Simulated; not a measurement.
Input

```yaml
crystal:
  lattice:
    - [0.0, 2.8780170575, 2.8780170575]
    - [2.8780170575, 0.0, 2.8780170575]
    - [2.8780170575, 2.8780170575, 0.0]
  atoms:
    - { symbol: Ti, position: [0.125, 0.125, 0.125] }
    - { symbol: Ti, position: [0.875, 0.875, 0.875] }
hamiltonian:
  xc: lda
  pseudopotentials:
    kind: paw
    paw:
      Ti: "pseudopotentials/Ti.paw"
basis:
  ecutwfc: 420
  fft_grid_basis: typed
kpoints:
  mp_grid: { grid: [10, 10, 10], shift: [0, 0, 0] }
magnetization:
  spin_polarized: false
scf:
  occupations: { method: fermi_dirac, width: 0.1 }
relax:
  max_steps: 60
  f_tol: 0.01
  cell: {}
output:
  write_density: true
  write_potential: true
  elf: true
  volumetric_format: npy
```

Output

```
Warning: the record states the generating functional pbe (its physics header spells it `PBE`), which answers neither for hamiltonian.xc's functional nor for the lda family's — results may be inconsistent (PPs are generated against a specific XC)
Engine: dft, aarch64-unknown-linux-gnu
Pseudopotentials: kind: paw
Pseudopotential: Ti, paw, valence charge 12, recommended cutoff 420 eV (normal) 
Functional definition: SPW92
  exchange = slater_x
  correlation = pw_c
Crystal: 2 atoms, lattice volume = 47.677 Å³
Basis set: ecut = 420 eV, 941 PW (Γ)
Bands: 16, of which v1, the nominal top of the filled ones, is band 12 counted from 1 (11 counted from 0)
Symmetry: 48 space group operations
Space group: Fd-3m (ITA 227), of the structure as read, at distance tolerance 3.6e-5 Å
k-points: 47 of 1000
Non-local potential: Ti, projectors of the file, l = 0: 3, l = 1: 2, l = 2: 3, l = 3: 1
PAW form: soft (Blöchl's): semilocal exchange-correlation on the pseudo side does not see the compensation charge
PAW frozen core: Ti, regenerated for the run's functional, and the local potential with it (the file was generated under x = pbe(κ = 0.804, μ = 0.2195149727645171), c = pbe(β = 0.06672455060314922))
PAW one-centre angular grid: Ti, 590 points (default); XC on 64 Gauss nodes
Initial density: superposition of atomic densities (neutral atoms: chi_scale 0, normalization atom), corrected by the library's trained network
Initial wavefunctions: pseudopotential atomic-orbital guess
Functional: x = slater, c = lda
SCF iter   1: F=—  HF=-4895.927230 eV  |F-HF|=—  |Δ(HF+E_count)|=         —  Δρ=7.48e-3  dr2=1.08e-2  ethr=1.77e-3  ⟨swp⟩=4.0  Hψ=3094  notcnv=0
SCF iter   2: F=—  HF=-4895.926980 eV  |F-HF|=—  |Δ(HF+E_count)|=   2.50e-4  Δρ=3.78e-3  dr2=2.83e-3  ethr=4.48e-5  ⟨swp⟩=2.1  Hψ=1268  notcnv=0
SCF iter   3: F=—  HF=-4895.927217 eV  |F-HF|=—  |Δ(HF+E_count)|=   2.36e-4  Δρ=7.82e-4  dr2=3.07e-4  ethr=1.18e-5  ⟨swp⟩=2.0  Hψ=1012  notcnv=0
SCF iter   4: F=—  HF=-4895.927221 eV  |F-HF|=—  |Δ(HF+E_count)|=   4.04e-6  Δρ=1.20e-4  dr2=1.21e-5  ethr=1.28e-6  ⟨swp⟩=1.6  Hψ=799  notcnv=0
SCF iter   5: F=—  HF=-4895.927227 eV  |F-HF|=—  |Δ(HF+E_count)|=   5.68e-6  Δρ=3.97e-5  dr2=8.25e-7  ethr=5.03e-8  ⟨swp⟩=2.0  Hψ=913  notcnv=0
SCF iter   6: F=-4895.927227 eV  HF=-4895.927227 eV  |F-HF|=3.81e-9  |Δ(HF+E_count)|=   1.94e-7  Δρ=8.39e-6  dr2=3.16e-8  ethr=4.17e-10  ⟨swp⟩=7.4  Hψ=4353  notcnv=0
SCF 1 converged in 6 iterations: F = -4895.927227 eV  dr2 = 3.16e-8
relax step   1: F+E_penalty+E_count = -4895.92722686 eV  Δ(F+E_penalty+E_count) = +0.000e0 eV  max|allowed force component| = 2.776e-17 eV/Å  Δτ_max = 0.0000 Å  P = -5.891 GPa  Ω = 47.677 Å³  (6 SCF iters, dr2 threshold 1.00e-7 eV, accepted)
Crystal: 2 atoms, lattice volume = 43.850 Å³
...
SCF iter   6: F=-4896.116482 eV  HF=-4896.116482 eV  |F-HF|=9.09e-13  |Δ(HF+E_count)|=  9.09e-13  Δρ=3.24e-8  dr2=6.48e-13  ethr=1.00e-12  ⟨swp⟩=3.0  Hψ=2570  notcnv=0
SCF 6 converged in 6 iterations: F = -4896.116482 eV  dr2 = 6.48e-13
relax step   6: F+E_penalty+E_count = -4896.11648203 eV  Δ(F+E_penalty+E_count) = +8.780e-4 eV  max|allowed force component| = 3.331e-16 eV/Å  Δτ_max = 0.0000 Å  P = -0.009 GPa  Ω = 38.516 Å³  stress off target by 9.06e-3 GPa  SCF on the basis re-selected at this cell (its energy is not comparable with the rows above)  (6 SCF iters)
basis re-selected at this cell: Δ(F+E_penalty+E_count) = +8.780e-4 eV, ΔP = -0.007 GPa vs the last step (what re-selecting the basis moved, of the pressure what is left beyond the Pulay correction that the steps carried, after the strain that the cell walked since its last selection, with what the two solves' SCF thresholds leave and, on support functions, any second-order correction that the steps lacked; it is no measure of the basis error at this ecutwfc). The dense FFT grid was sized anew with the basis: this SCF ran on 27×27×27 points, the steps before it on 30×30×30, so part of this shift can come from that change (see relax.cell in the input reference). This SCF's stress stands 9.06e-3 GPa from its target on what of the cell is left free (relax.cell.stress_tol is 5.00e-2 GPa) and its largest allowed force component is 3.33e-16 eV/Å (relax.f_tol is 1.00e-2 eV/Å): within both
SCF converged after 6 iterations
Free energy (F): -4896.116482 eV
Harris-Foulkes:  -4896.116482 eV  (|F-HF|=9.09e-13)
Internal energy: -4895.938690 eV  (E = F + TS)
E sigma→0 (E₀):  -4896.027586 eV
Entropy (-TS):   -0.177792 eV (-88.896 meV/atom)
Fermi energy:    11.173884 eV
--- Per-component energies (eV) ---
  E_band       = -353.340708
  E_kinetic    = 555.478324
  E_local      = -2064.580307  (includes V_loc(G=0)·N_el)
  E_nonlocal   = 34.621772
  E_hartree    = 858.837479
  E_xc         = -192.814741
  E_vxc        = -242.679368  (∫ρ·V_xc dr)
  E_paw        = -2004.555525  (= ΣΔE_a)
  E_vpaw       = -353.856248  (= ΣTr[D̂ρ^β])
  E_aug_tail   = 0.000190  (compensation charges beyond the density's cutoff)
  E_ewald      = -2083.577781
  E_core_change = 0.651901  (= ΣΔE_core)
  E_smearing   = -0.177792  (= −TS)
  E_closure    = 0.000000  (closes the sum)
  Σ components = -4896.116482   (vs F -4896.116482, Δ=0.00e0)
--- Forces (eV/Å), atoms counted from 1 ---
  atom   1  Ti     0.00000000     0.00000000     0.00000000
  atom   2  Ti    -0.00000000    -0.00000000     0.00000000
  max |Σ_I F_I| component: 1.85e-16 eV/Å
--- Stress (GPa, compression-positive) ---
       -0.009056       0.000000       0.000000
        0.000000      -0.009056       0.000000
        0.000000       0.000000      -0.009056
  P = ⅓ Tr σ = -0.0091 GPa (-0.091 kbar)
--- Band table (eV; the first three rows and the last of 47) ---
  k-point 0: bands = ["-44.9300", "-44.0209", "-21.7402", "-21.7402", "-21.7402", "-20.6128", "-20.6128", "-20.6128", "6.1362", "10.2364", "10.2364", "11.0097", "11.0097", "11.0097", "13.1659", "13.1659"]
  k-point 1: bands = ["-44.9140", "-44.0382", "-21.7561", "-21.7561", "-21.7428", "-20.6119", "-20.5960", "-20.5960", "6.3230", "10.1386", "10.1386", "11.0136", "11.1795", "11.1795", "12.9405", "13.1418"]
  k-point 2: bands = ["-44.8687", "-44.0866", "-21.7958", "-21.7958", "-21.7507", "-20.6080", "-20.5540", "-20.5540", "6.8559", "10.0286", "10.0286", "11.0614", "11.4081", "11.4081", "12.3307", "13.1740"]
  k-point 46: bands = ["-44.4838", "-44.4838", "-22.0486", "-22.0486", "-21.1760", "-21.1760", "-20.3018", "-20.3018", "8.9161", "8.9161", "11.3252", "11.3252", "12.0096", "12.0096", "12.3464", "12.3464"]
--- Relaxed structure (5 steps of the walk, 5 accepted, 1 SCFs on fresh bases) ---
  F+E_penalty+E_count = -4896.11648203 eV   max|allowed force component| = 3.331e-16 eV/Å   (the final SCF, on the basis selected at the relaxed cell)
  cell:  # Å, volume = 38.5164 Å³
    - [-7.133520846053827e-33, 2.680434953101913, 2.680434953101913]
    - [2.680434953101913, -2.420301715625403e-34, 2.680434953101913]
    - [2.680434953101913, 2.680434953101913, -6.496599341941874e-34]
  atoms:
    - { symbol: Ti, position: [0.125, 0.125, 0.125] }
    - { symbol: Ti, position: [0.8750000000000001, 0.8750000000000001, 0.8750000000000001] }
```

The run behind this (2 atoms in its input) needed 5.8 s of wall time on 2 threads of Arm Neoverse V1. The host was shared, so the time is rough. The program was a development build.
